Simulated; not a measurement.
The cell was built from the zincblende type and relaxed in the same program, and has space group F-43m; it needn't be a known or the stable phase.

An input for SnS: DFT, PBE, all-electron LAPW, scalar-relativistic.

```yaml
crystal:
  lattice:
    - [0.0, 3.2613440114, 3.2613440114]
    - [3.2613440114, 0.0, 3.2613440114]
    - [3.2613440114, 3.2613440114, 0.0]
  atoms:
    - { symbol: Sn, position: [0.0, 0.0, 0.0] }
    - { symbol: S, position: [0.25, 0.25, 0.25] }
kpoints:
  mp_grid: { grid: [10, 10, 10] }
  band_path:
    path:
      - [0.0, 0.0, 0.0]
      - [-0.5, -0.5, 0.0]
      - [-0.375, -0.375, 0.25]
      - [-0.375, 0.0, 0.375]
      - [0.0, 0.0, 0.0]
      - [0.0, 0.0, 0.5]
      - [-0.5, -0.25, 0.25]
      - [-0.5, -0.5, 0.0]
    npoints: 8
scf:
  occupations: { method: fermi_dirac, width: 0.08 }
hamiltonian:
  xc: pbe
  pseudopotentials: { kind: all_electron, lapw: { basis_error: 0.0005 } }
output:
  forces: true
  stress: true
  eigenvalues: true
  populations: true
  dos: { projected: true, de: 0.2, e_range: [-14, 8] }
```

Set-up and iterations as logged by the program (the results part is left out, to be predicted):

```
Sn: projections on atomic orbitals take those of the free atom 1s2 2s2 2p6 3s2 3p6 3d10 4s2 4p6 4d10 5s2 5p2, of charge +0.00 (hamiltonian.pseudopotentials.projection_atoms)
S: projections on atomic orbitals take those of the free atom 1s2 2s2 2p6 3s2 3p4, of charge +0.00 (hamiltonian.pseudopotentials.projection_atoms)
LAPW: plane waves up to 7.377 Å⁻¹, error target 5.0e-4 eV per atom; small_component_spin mean_spin; S in spheres of 1.253 Å, 14 of its electrons in bands, Dirac shells []; Sn in spheres of 1.571 Å, 22 of its electrons in bands, Dirac shells []
Engine: dft
Pseudopotentials: kind: all_electron
Pseudopotential: Sn, LAPW, valence charge 22, Koelling and Harmon's equation, gaussian nucleus
Pseudopotential: S, LAPW, valence charge 14, Koelling and Harmon's equation, gaussian nucleus
Functional definition: PBE
  parameter kappa = 0.804
  parameter beta = 0.06672455060314922
  exchange = pbe_x(kappa = kappa, mu = beta*pi^2/3)
  correlation = pbe_c(beta = beta)
Crystal: 2 atoms, lattice volume = 69.378 Å³
Basis set: ecut = 207.35043225260426 eV, 459 PW (Γ), exchange–correlation at level 2
Bands: 22, of which v1, the nominal top of the filled ones, is band 18 counted from 1 (17 counted from 0)
Symmetry: 24 space group operations
Space group: F-43m (ITA 216), of the structure as read, at distance tolerance 4.1e-5 Å
k-points: 47 of 1000 (time reversal used)
Non-local potential: Sn, projectors of the file, none
Non-local potential: S, projectors of the file, none
Initial density: superposition of atomic densities (chi_scale 0.1, normalization cell, long waves kept (reshape's long-wave potential 0.00 eV rms))
Initial wavefunctions: plane waves of lowest kinetic energy (no species holds an atomic orbital)
Functional: x = pbe(κ = 0.804, μ = 0.2195149727645171), c = pbe(β = 0.06672455060314922)
iter 1 solved again at ethr=5.12e-3 eV; its pass at ethr=1.00e-1 eV (dr2=1.84e0 eV) is discarded
SCF iter   1: F=—  HF=-178953.047620 eV  |F-HF|=—  |Δ(HF+E_count)|=         —  Δρ=3.19e-2  dr2=1.84e0  ethr=5.12e-3  ⟨swp⟩=2.0  Hψ=6897  notcnv=0
SCF iter   2: F=—  HF=-178952.623203 eV  |F-HF|=—  |Δ(HF+E_count)|=   4.24e-1  Δρ=1.60e-2  dr2=3.22e-1  ethr=5.12e-3  ⟨swp⟩=3.0  Hψ=3453  notcnv=0
SCF iter   3: F=—  HF=-178952.465376 eV  |F-HF|=—  |Δ(HF+E_count)|=   1.58e-1  Δρ=4.83e-3  dr2=3.33e-2  ethr=8.93e-4  ⟨swp⟩=2.1  Hψ=3299  notcnv=0
iter 4 solved again at ethr=7.39e-6 eV; its pass at ethr=9.24e-5 eV (dr2=2.66e-3 eV) is discarded
SCF iter   4: F=—  HF=-178952.466244 eV  |F-HF|=—  |Δ(HF+E_count)|=         —  Δρ=1.31e-3  dr2=2.67e-3  ethr=7.39e-6  ⟨swp⟩=2.0  Hψ=5400  notcnv=0
the basis was enlarged: its passes take 90.5 KiB over the memory plan, 1 of 1 planned eigensolver slots
SCF iter   5: F=—  HF=-178952.465098 eV  |F-HF|=—  |Δ(HF+E_count)|=   1.15e-3  Δρ=5.65e-4  dr2=5.30e-4  ethr=7.39e-6  ⟨swp⟩=2.0  Hψ=3111  notcnv=0
SCF iter   6: F=—  HF=-178952.464927 eV  |F-HF|=—  |Δ(HF+E_count)|=   1.72e-4  Δρ=4.67e-5  dr2=3.67e-6  ethr=1.47e-6  ⟨swp⟩=2.1  Hψ=3116  notcnv=0
SCF iter   7: F=—  HF=-178952.464928 eV  |F-HF|=—  |Δ(HF+E_count)|=   1.21e-6  Δρ=1.25e-5  dr2=2.54e-7  ethr=1.02e-8  ⟨swp⟩=3.0  Hψ=3254  notcnv=0
SCF iter   8: F=-178952.464928 eV  HF=-178952.464928 eV  |F-HF|=2.91e-9  |Δ(HF+E_count)|=   1.86e-7  Δρ=1.89e-6  dr2=6.55e-9  ethr=7.06e-10  ⟨swp⟩=3.0  Hψ=3318  notcnv=0
```

What pressure will this run report?

0.03 GPa (positive in compression).

Is there a band gap?

0.17 eV, indirect from W (-0.5, -0.25, 0.25) to X (-0.5, -0.5, 0) (so small a gap may close at points that the mesh and path miss).

The run behind this (2 atoms in its input) took 26 s on one thread (processor not recorded). The program was a development build.
